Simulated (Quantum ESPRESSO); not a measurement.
## TiMo under changes of volume

One of the cells (15.851 Å³/atom); the others are scaled copies at fixed shape and fractional positions:

```
CELL_PARAMETERS angstrom
3.16491 0.00000 0.00000
0.00000 3.16491 0.00000
0.00000 0.00000 3.16491
ATOMIC_POSITIONS crystal
Ti 0.50000 0.50000 0.50000
Mo 0.00000 0.00000 0.00000
```

The cell was built by a generator and needn't be a form met in nature.

```yaml
Program: Quantum ESPRESSO 7.5
Functional: LDA
Potentials_or_basis: PseudoDojo 0.4.1 SR LDA standard
Cutoff: 1143 eV
Density_cutoff: 4572 eV
k_mesh: 8 × 8 × 8
Occupations: fermi-dirac, width 0.05 eV
Spin: no spin polarisation
```

```tsv
volume (Å³/atom)	energy over the lowest point (meV/atom)	pressure (GPa)
14.900	0.00	-0.4
15.217	4.97	-4.3
15.534	17.40	-7.9
15.851	?	?
16.168	61.81	-14.0
16.485	92.52	-16.7
16.802	128.15	-19.0
```

Question: What does the run at 15.851 Å³/atom give?

Answer: Energy over the lowest point 36.57 meV/atom; pressure -11.1 GPa.

Worked out: A Birch-Murnaghan fit of order 3 (a polynomial in V^(-2/3)) to the other rows has its minimum at 14.86 Å³/atom, just outside them, with B0 = V·E''(V) = 199 GPa and B' = 3.9. It gives 36.57 meV/atom at 15.851 Å³/atom, against the run's 36.57, and -dE/dV = -11.3 GPa, against -11.1.

Energies are extrapolated to zero smearing.

Time and hardware: 7 timed runs behind this (LDA single point; inputs of 2 atoms) took 26 to 37 s of wall time each (median 30 s), on one thread of Arm Neoverse V1. Launch command: `OMP_NUM_THREADS=1 pw.x -in pw.in > pw.out`. The hosts were shared with other jobs, which can slow a run.
